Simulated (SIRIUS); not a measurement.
TePt: single point with PW91

TePt:

```
Pt Te
1.0
     3.55919    0.00000    0.00000
     0.00000    3.55919    0.00000
     0.00000    0.00000    3.55919
Pt Te
1 1
Cartesian
  0.0000 0.0000 0.0000
  1.7796 1.7796 1.7796
```

Measurements of this composition are mostly on another form, of space group No. 166.

- Program: SIRIUS 7.10.0
- Task: single point
- Functional: PW91
- Potentials or basis: PseudoDojo 0.4.1 PBE standard (scalar relativistic)
- Cutoff: 1152 eV
- Density cutoff: 4606 eV
- k mesh: 7 × 7 × 7
- Occupations: fermi-dirac, width 0.05 eV
- Spin: no spin polarisation
- Libxc names: ["XC_GGA_X_PW91", "XC_GGA_C_PW91"]
- Energy tol: 1e-08 Ha
- Density tol: 1e-06
- Mixer: anderson
- Mixing beta: 0.7
- Max scf: 100
- Radial cutoff for the potentials' integrals: 6.5 bohr

The pressure is -9.3 GPa and the band gap on the k mesh is none (metal or under the smearing width).

Run time: 55 s on 1 thread of Arm Neoverse V2 (shared host), peak memory 0.38 GiB.

Caveat: the potentials were made for another functional, which shifts forces and pressure. Spin-orbit coupling is left out, which matters for the levels of Pt, Te.
